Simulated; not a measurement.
All numbers below come from DFT PBE, scalar-relativistic, plane waves, PAW. Settings: cutoff 420 eV, Γ-centred meshes spaced at most about 0.3 Å⁻¹, and about 0.25 Å⁻¹ or finer for metals (2π included), Gaussian smearing. No spin polarisation.

Temperature and zero-point effects are left out.

Compare these two cells of AlGa2Sb3, each relaxed at this level.

A. Space group P6_3mc (No. 186), hexagonal, a = 4.383 Å, c = 21.665 Å. Al has 4 Sb at 2.69–2.71 Å; Ga on its first site is surrounded by 4 Sb at 2.69–2.70 Å; around Ga on its second site lie 4 Sb at 2.69–2.70 Å; Sb on its first site is surrounded by 3 Al at 2.69 Å and 1 Ga at 2.70 Å; Sb on its second site is surrounded by 4 Ga at 2.69–2.70 Å; 1 more site not described.

B. Space group P3m1 (No. 156), trigonal, a = 4.397 Å, c = 10.767 Å. Around Al lie 4 Sb at 2.69–2.70 Å; around Ga on its first site lie 4 Sb at 2.69 Å; Ga on its second site has 4 Sb at 2.69–2.70 Å; Sb on its first site is surrounded by 4 Ga at 2.69 Å; Sb on its second site is surrounded by 3 Ga at 2.69 Å and 1 Al at 2.70 Å; 1 more site not described.

Task: Which is lower in energy, and by how much?

Result: B is lower, by 11 meV/atom. A has Al and Ga ordered on wurtzite sites, space group P6_3mc (No. 186), 30.0 Å³/atom and no gap on its mesh; B has Al and Ga ordered on zinc blende sites, space group P3m1 (No. 156), 30.1 Å³/atom and a gap of 0.06 eV. Both come from invented guesses. Shaken at random and relaxed again, B came back. Checks on B: no imaginary mode on a 2×2×1 q mesh.

The k mesh leaves some 4 meV/atom of noise in the energy of each metallic cell. These runs have no spin–orbit coupling, which can matter for Sb. The zero gap of P6_3mc may come from the functional, which often closes small gaps. Cells without such a test can be saddle points.
